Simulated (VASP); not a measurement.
# CsH (P6_3/mmc) in VASP: a series of runs

One crystal, CsH, is run at these levels: PBE; tasks: single point, relaxation of cell and atoms.

All numbers are computed with VASP 6.6.1; they aren't measurements. Logs are shortened: lines on timing, memory, paths and dates and some standing lists are left out, and cuts for length are marked.

### Step 1. The structure

Symmetry: P6_3/mmc, No. 194, hexagonal system. The conventional cell has a = 5.347 Å, b = 5.347 Å, c = 6.406 Å, α = 90.00°, β = 90.00°, γ = 120.00°. Around Cs (site symmetry -6m2) lie 5 H at 3.09 to 3.20 Å. Around H (site symmetry -6m2) lie 5 Cs at 3.09 to 3.20 Å.

The cell was built by a generator and needn't be a form met in nature.

### Step 2. Single point, PBE

The input, INCAR:

```
SYSTEM = CsH
PREC     = Accurate       ! precision mode
ENCUT    = 520            ! plane-wave cutoff, eV
EDIFF    = 1E-6           ! SCF threshold, eV
ISMEAR   = -1             ! smearing method
SIGMA    = 0.02           ! smearing width, eV
LREAL    = .FALSE.        ! projectors in reciprocal space
LASPH    = .TRUE.         ! aspherical terms in the spheres
NELM     = 80             ! most SCF steps
ALGO     = Normal         ! electronic algorithm
ISIF     = 2              ! what is computed and relaxed
LWAVE    = .FALSE.        ! write WAVECAR
LCHARG   = .FALSE.        ! write CHGCAR
GGA      = PE             ! functional
NBANDS   = 18             ! bands
```

The input, KPOINTS:

```
regular mesh
0
G
  6 6 4
  0 0 0
```

The input, POSCAR:

```
CsH
1.0
    5.3467053240      0.0000000000      0.0000000000
   -2.6733526620      4.6303826371      0.0000000000
    0.0000000000      0.0000000000      6.4062895748
Cs H
2 2
Direct
    0.3333333333      0.6666666667      0.2500000000
    0.6666666667      0.3333333333      0.7500000000
    0.6666666667      0.3333333333      0.2500000000
    0.3333333333      0.6666666667      0.7500000000
```

Potentials or basis: VASP PAW PBE potentials, release 64 (Cs_sv, H).

Started as:

```console
$ cat potpaw_PBE.64/Cs_sv/POTCAR potpaw_PBE.64/H/POTCAR > POTCAR
$ mpirun -np 1 vasp_std > vasp.out
```

OUTCAR:

```text
SYSTEM = CsH
   PREC = Accurate
   ENCUT = 520
   EDIFF = 1E-6
   ISMEAR = -1
   LREAL = .FALSE.
   LASPH = .TRUE.
   NELM = 80
   ISIF = 2
   GGA = PE

 ion  position               nearest neighbor table
   1  0.333  0.667  0.250-
   2  0.667  0.333  0.750-
   3  0.667  0.333  0.250-
   4  0.333  0.667  0.750-

  LATTYP: Found a hexagonal cell.
 ALAT       =     5.3467053240
 C/A-ratio  =     1.1981751727

  Lattice vectors:

 A1 = (   5.3467053240,   0.0000000000,   0.0000000000)
 A2 = (  -2.6733526620,   4.6303826371,   0.0000000000)
 A3 = (   0.0000000000,   0.0000000000,   6.4062895748)

Analysis of symmetry for initial positions (statically):
=====================================================================
 Subroutine PRICEL returns:
 Original cell was already a primitive cell.

 Routine SETGRP: Setting up the symmetry group for a
 hexagonal supercell.

 Subroutine GETGRP returns: Found 24 space group operations
 (whereof 12 operations were pure point group operations)
 out of a pool of 24 trial point group operations.

The static configuration has the point symmetry D_3d.
 The point group associated with its full space group is D_6h.

Analysis of symmetry for dynamics (positions and initial velocities):
=====================================================================
 Subroutine PRICEL returns:
 Original cell was already a primitive cell.

 Routine SETGRP: Setting up the symmetry group for a
 hexagonal supercell.

 Subroutine GETGRP returns: Found 24 space group operations
 (whereof 12 operations were pure point group operations)
 out of a pool of 24 trial point group operations.

The dynamic configuration has the point symmetry D_3d.
 The point group associated with its full space group is D_6h.

 Subroutine INISYM returns: Found 24 space group operations
 (whereof 12 operations are pure point group operations),
 and found     1 'primitive' translations

----------------------------------------------------------------------------------------

                                     Primitive cell

  volume of cell :     158.6024

  direct lattice vectors                    reciprocal lattice vectors
     5.346705324  0.000000000  0.000000000     0.187031067  0.107982437  0.000000000
    -2.673352662  4.630382637  0.000000000     0.000000000  0.215964873  0.000000000
     0.000000000  0.000000000  6.406289575     0.000000000  0.000000000  0.156096597

  length of vectors
     5.346705324  5.346705324  6.406289575     0.215964873  0.215964873  0.156096597

  position of ions in fractional coordinates (direct lattice)
     0.333333333  0.666666667  0.250000000
     0.666666667  0.333333333  0.750000000
     0.666666667  0.333333333  0.250000000
     0.333333333  0.666666667  0.750000000

  ion indices of the primitive-cell ions
   primitive index   ion index
                 1           1
                 2           2
                 3           3
                 4           4

----------------------------------------------------------------------------------------

 KPOINTS: regular mesh

Automatic generation of k-mesh.
 Grid dimensions read from file:
 generate k-points for:    6    6    4

 Generating k-lattice:

  Cartesian coordinates                     Fractional coordinates (reciprocal lattice)
     0.031171844  0.017997073  0.000000000     0.166666667  0.000000000  0.000000000
     0.000000000  0.035994146  0.000000000     0.000000000  0.166666667  0.000000000
     0.000000000  0.000000000  0.039024149     0.000000000  0.000000000  0.250000000

  Length of vectors
     0.035994146  0.035994146  0.039024149

  Shift w.r.t. Gamma in fractional coordinates (k-lattice)
     0.000000000  0.000000000  0.000000000

 Subroutine IBZKPT returns following result:
 ===========================================

 Found     21 irreducible k-points:

 Following reciprocal coordinates:
            Coordinates               Weight
  0.000000  0.000000  0.000000      1.000000
  0.166667  0.000000  0.000000      6.000000
  0.333333  0.000000  0.000000      6.000000
  0.500000  0.000000  0.000000      3.000000
  0.166667  0.166667  0.000000      6.000000
  0.333333  0.166667  0.000000     12.000000
[... 13 lines left out ...]
  0.333333  0.166667  0.500000     12.000000
  0.333333  0.333333  0.500000      2.000000
   k-points           NKPTS =     21   k-points in BZ     NKDIM =     21   number of bands    NBANDS=     18
   number of dos      NEDOS =    301   number of ions     NIONS =      4
   total plane-waves  NPLWV =  76800
   dimension x,y,z NGX =    40 NGY =   40 NGZ =   48
   dimension x,y,z NGXF=    80 NGYF=   80 NGZF=   96
   ions per type =               2   2
   NGX,Y,Z   is equivalent  to a cutoff of  12.44, 12.44, 12.46 a.u.
   NGXF,Y,Z  is equivalent  to a cutoff of  24.87, 24.87, 24.91 a.u.
 SYSTEM =  CsH
   PREC   = accura    normal or accurate (medium, high low for compatibility)
   ISTART =      0    job   : 0-new  1-cont  2-samecut
   ICHARG =      2    charge: 1-file 2-atom 10-const
   ISPIN  =      1    spin polarized calculation?
   LNONCOLLINEAR =      F non collinear calculations
   LSORBIT =      F    spin-orbit coupling
   LASPH  =      T    aspherical Exc in radial PAW
   ENCUT  =  520.0 eV  38.22 Ry    6.18 a.u.   9.94  9.94 11.91*2*pi/ulx,y,z
   NELM   =     80;   NELMIN=  2; NELMDL= -5     # of ELM steps
   EDIFF  = 0.1E-05   stopping-criterion for ELM
   LREAL  =      F    real-space projection
   EDIFFG = 0.1E-04   stopping-criterion for IOM
   NSW    =      0    number of steps for IOM
   IBRION =     -1    ionic relax: 0-MD 1-quasi-New 2-CG
   NFREE  =      0    steps in history (QN), initial steepest desc. (CG)
   ISIF   =      2    stress and relaxation
   ISYM   =      2    0-nonsym 1-usesym 2-fastsym
   POTIM  = 0.5000    time-step for ionic-motion
   TEBEG  =    0.0;   TEEND  =   0.0 temperature during run
   PSTRESS=    0.0 pullay stress
   NELECT =      20.0000    total number of electrons
   NUPDOWN=      -1.0000    fix difference up-down
   EMIN   =  10.00;   EMAX   =-10.00  energy-range for DOS
   EFERMI =   0.00;   METHOD = LEGACY
   ISMEAR =    -1;   SIGMA  =   0.02  broadening in eV -4-tet -1-fermi 0-gaus
   EFERMI_NEDOS =   21; number of points for ismear=-14 and -15
   IALGO  =     38    algorithm
   IMIX   =      4    mixing-type and parameters
     AMIX     =   0.40;   BMIX     =  1.00
     AMIX_MAG =   1.60;   BMIX_MAG =  1.00
  volume/ion in A,a.u.               =      39.65       267.58
  Fermi-wavevector in a.u.,A,eV,Ry     =   0.820947  1.551364  9.169693  0.673953
  Thomas-Fermi vector in A             =   1.932019
   LORBIT       =      0    0 simple, 1 ext, 2 COOP (PROOUT), +10 PAW based schemes
   GGA     = PE    functional components
   LHFCALC =     F    Hartree Fock is set to
   AEXX    =    0.0000 exact exchange contribution
   IVDW    =     0    specifies the selected vdW correction
   LEPSILON=     F    determine dielectric tensor
   LRPA    =     F    only Hartree local field effects (RPA)
 non-spin polarized calculation
  energy-cutoff  :      520.00
  volume of cell :      158.60
 maximum number of plane-waves:      4308
 NGX is ok and might be reduce to    40
   NGX = 19   NGY = 19   NGZ = 23

 number of electron      19.9999999 magnetization

 Free energy of the ion-electron system (eV)
  ---------------------------------------------------
  ext. energy  EPLUGINS =         0.00000000
  ---------------------------------------------------
  free energy    TOTEN  =        -9.01585151 eV

  energy without entropy =       -9.01585151  energy(sigma->0) =       -9.01585151

 E-fermi :  -0.2439     XC(G=0):  -6.3116

 val. band max:       -0.6937243308   @ k =   0.3333   0.3333   0.5000
 cond. band min:       2.2749810157   @ k =   0.3333   0.0000   0.2500
 fundamental gap:      2.9687053465
 Fermi energy:        -0.2438868022

 k-point     1 :       0.0000    0.0000    0.0000
  band No.  band energies     occupation
      1     -21.9306      2.00000
      2     -21.8424      2.00000
      3      -9.0318      2.00000
      4      -8.7735      2.00000
      5      -8.7735      2.00000
      6      -8.5738      2.00000
[... 10 lines left out ...]
     17       4.6288      0.00000
     18       4.9595      0.00000

 k-point     2 :       0.1667    0.0000    0.0000
  band No.  band energies     occupation
      1     -21.9238      2.00000
      2     -21.8461      2.00000
      3      -8.9947      2.00000
      4      -8.8121      2.00000
      5      -8.7966      2.00000
      6      -8.6246      2.00000
[... 10 lines left out ...]
     17       4.8393      0.00000
     18       5.0533      0.00000

 k-point     3 :       0.3333    0.0000    0.0000
  band No.  band energies     occupation
      1     -21.9073      2.00000
      2     -21.8564      2.00000
      3      -8.8992      2.00000
      4      -8.8918      2.00000
      5      -8.8375      2.00000
      6      -8.7164      2.00000
[... 10 lines left out ...]
     17       5.4843      0.00000
     18       6.0294      0.00000

 k-point     4 :       0.5000    0.0000    0.0000
  band No.  band energies     occupation
      1     -21.8949      2.00000
      2     -21.8657      2.00000
      3      -8.9328      2.00000
      4      -8.8561      2.00000
      5      -8.8228      2.00000
      6      -8.7578      2.00000
[... 312 lines left out ...]
      4      -8.9823      2.00000
      5      -8.7080      2.00000
      6      -8.7080      2.00000
[... 10 lines left out ...]
     17       6.1859      0.00000
     18       6.1859      0.00000

 k-point    20 :       0.3333    0.1667    0.5000
  band No.  band energies     occupation
      1     -21.8800      2.00000
      2     -21.8800      2.00000
      3      -9.0542      2.00000
      4      -9.0542      2.00000
      5      -8.7384      2.00000
      6      -8.7384      2.00000
[... 10 lines left out ...]
     17       6.0102      0.00000
     18       6.0102      0.00000

 k-point    21 :       0.3333    0.3333    0.5000
  band No.  band energies     occupation
      1     -21.8791      2.00000
      2     -21.8791      2.00000
      3      -9.0627      2.00000
      4      -9.0627      2.00000
      5      -8.7715      2.00000
      6      -8.7715      2.00000
[... 10 lines left out ...]
     17       5.3184      0.00000
     18       5.3184      0.00000

------------------------ aborting loop because EDIFF is reached ----------------------------------------

  FORCE on cell =-STRESS in cart. coord.  units (eV):
  Direction    XX          YY          ZZ          XY          YZ          ZX
  --------------------------------------------------------------------------------------
  -------------------------------------------------------------------------------------
  Total       -0.0035080     -0.0035080      0.0043569      0.0000000     -0.0000000      0.0000000
  in kB       -0.0354371     -0.0354371      0.0440126      0.0000000     -0.0000000      0.0000000
  external PRESSURE =      -0.0089539 kB  Pullay stress =       0.0000000 kB

 VOLUME and BASIS-vectors are now :
 -----------------------------------------------------------------------------
  energy-cutoff  :      520.00
  volume of cell :      158.60
      direct lattice vectors                 reciprocal lattice vectors
     5.346705324  0.000000000  0.000000000     0.187031067  0.107982437  0.000000000
    -2.673352662  4.630382637  0.000000000     0.000000000  0.215964873  0.000000000
     0.000000000  0.000000000  6.406289575     0.000000000  0.000000000  0.156096597

 POSITION                                       TOTAL-FORCE (eV/Angst)
 -----------------------------------------------------------------------------------
     -0.00000      3.08692      1.60157         0.000000     -0.000000      0.000000
      2.67335      1.54346      4.80472        -0.000000      0.000000      0.000000
      2.67335      1.54346      1.60157        -0.000000      0.000000      0.000000
     -0.00000      3.08692      4.80472         0.000000      0.000000      0.000000
 -----------------------------------------------------------------------------------
    total drift:                               -0.000000      0.000000     -0.000000

  FREE ENERGIE OF THE ION-ELECTRON SYSTEM (eV)
  ---------------------------------------------------
  free  energy   TOTEN  =        -9.0158515052 eV

  energy  without entropy=       -9.0158515052  energy(sigma->0) =       -9.01585151
```

Run time: 25 s. Hardware: 1 thread of Intel Xeon 6975P-C (Granite Rapids), shared host; peak memory 0.26 GiB.

What came out:

```
Free energy            : -9.0159 eV
Pressure               : 0.0 GPa
Band gap on the k mesh : 2.97 eV, indirect (least direct gap 3.09 eV)
```

Caveat: spin-orbit coupling is left out, which moves the levels of the heavy elements.

### Step 3. Relaxation of cell and atoms, PBE

This run uses another cell than the first one, of 25.31 Å³/atom, 0.638 times its volume.

The input, INCAR:

```
SYSTEM = CsH
PREC = Accurate
ENCUT = 600
EDIFF = 1E-7
ISMEAR = -1
SIGMA = 0.02
LREAL = .FALSE.
LASPH = .TRUE.
NELM = 100
ALGO = Fast
ISIF = 3
LWAVE = .FALSE.
LCHARG = .FALSE.
GGA = PE
IBRION = 2
NSW = 80
EDIFFG = -0.005
```

KPOINTS is that of step 2.

The input, POSCAR:

```
CsH
1.0
    4.5392534651      0.0000000000      0.0000000000
   -2.2696267326      3.9311088150      0.0000000000
    0.0000000000      0.0000000000      5.6737653000
Cs H
2 2
Direct
    0.3333333333      0.6666666667      0.2500000000
    0.6666666667      0.3333333333      0.7500000000
    0.6666666667      0.3333333333      0.2500000000
    0.3333333333      0.6666666667      0.7500000000
```

Potentials or basis: VASP PAW PBE potentials, release 64 (Cs_sv, H).

Started as:

```console
$ cat potpaw_PBE.64/Cs_sv/POTCAR potpaw_PBE.64/H/POTCAR > POTCAR
$ mpirun -np 1 vasp_std > vasp.out
```

Run time: 1.9 min. Hardware: 1 thread of Intel Xeon 6975P-C (Granite Rapids), shared host; peak memory 0.25 GiB.

It converged, with:

```
Free energy                            : -9.0011 eV
Relaxed volume                         : 39.38 Å³/atom
Relaxed cell                           : a = 5.330 Å, b = 5.330 Å, c = 6.403 Å, α = 90.00°, β = 90.00°, γ = 120.00°
Space group after relaxing (to 0.05 Å) : P6_3/mmc (No. 194)
Energy gained by relaxing              : 231.8 meV/atom
Ionic steps                            : 11
Pressure after relaxing                : 0.0 GPa
Band gap on the k mesh                 : 2.97 eV, indirect (least direct gap 3.09 eV)
```

The path:
| step | energy change (eV) | largest force (eV/Å) | pressure (GPa) | volume (Å³) |
| --- | --- | --- | --- | --- |
| 1 | 0.0000 | 0.0000 | 7.24 | 101.24 |
| 2 | -0.5775 | 0.0000 | 3.52 | 118.94 |
| 3 | -0.8998 | 0.0000 | 0.71 | 145.56 |
| 4 | -0.9247 | 0.0000 | 0.13 | 155.16 |
| 5 | -0.9258 | 0.0000 | -0.01 | 157.87 |
| 6 | -0.9256 | 0.0000 | -0.07 | 159.18 |
| 7 | -0.9264 | 0.0000 | -0.04 | 158.63 |
| 8 | -0.9273 | 0.0000 | 0.02 | 157.47 |
| 9 | -0.9273 | 0.0000 | 0.02 | 157.24 |
| 10 | -0.9273 | 0.0000 | 0.03 | 157.20 |
| 11 | -0.9273 | 0.0000 | 0.01 | 157.51 |

Final structure:
```
Cs H
1.0
     5.32975    0.00000    0.00000
    -2.66488    4.61570    0.00000
     0.00000    0.00000    6.40262
Cs H
2 2
Cartesian
  0.0000 3.0771 1.6007
  2.6649 1.5386 4.8020
  2.6649 1.5386 1.6007
  0.0000 3.0771 4.8020
```

Levels at points of the mesh, in eV from the valence-band top:
| k point | band 6 | band 7 | band 8 | band 9 | band 10 | band 11 | band 12 | band 13 | band 14 |
| --- | --- | --- | --- | --- | --- | --- | --- | --- | --- |
| (0.00, 0.00, 0.00) | -7.87 | -7.87 | -7.72 | -1.29 | -0.76 | 4.21 | 4.50 | 4.50 | 5.29 |
| (0.50, 0.00, 0.00) | -8.06 | -7.92 | -7.85 | -0.55 | -0.42 | 3.04 | 3.94 | 4.59 | 5.08 |
| (0.00, 0.00, 0.50) | -7.97 | -7.97 | -7.97 | -0.60 | -0.60 | 4.22 | 4.22 | 4.29 | 4.29 |
| (0.50, 0.00, 0.50) | -8.01 | -7.81 | -7.81 | -0.08 | -0.08 | 3.01 | 3.01 | 4.86 | 4.86 |

Caveat: the volume moved by over 15 % at a fixed basis, so the end points are rough; spin-orbit coupling is left out, which moves the levels of the heavy elements. PBE gaps usually lie below the measured ones, often by a third to a half.
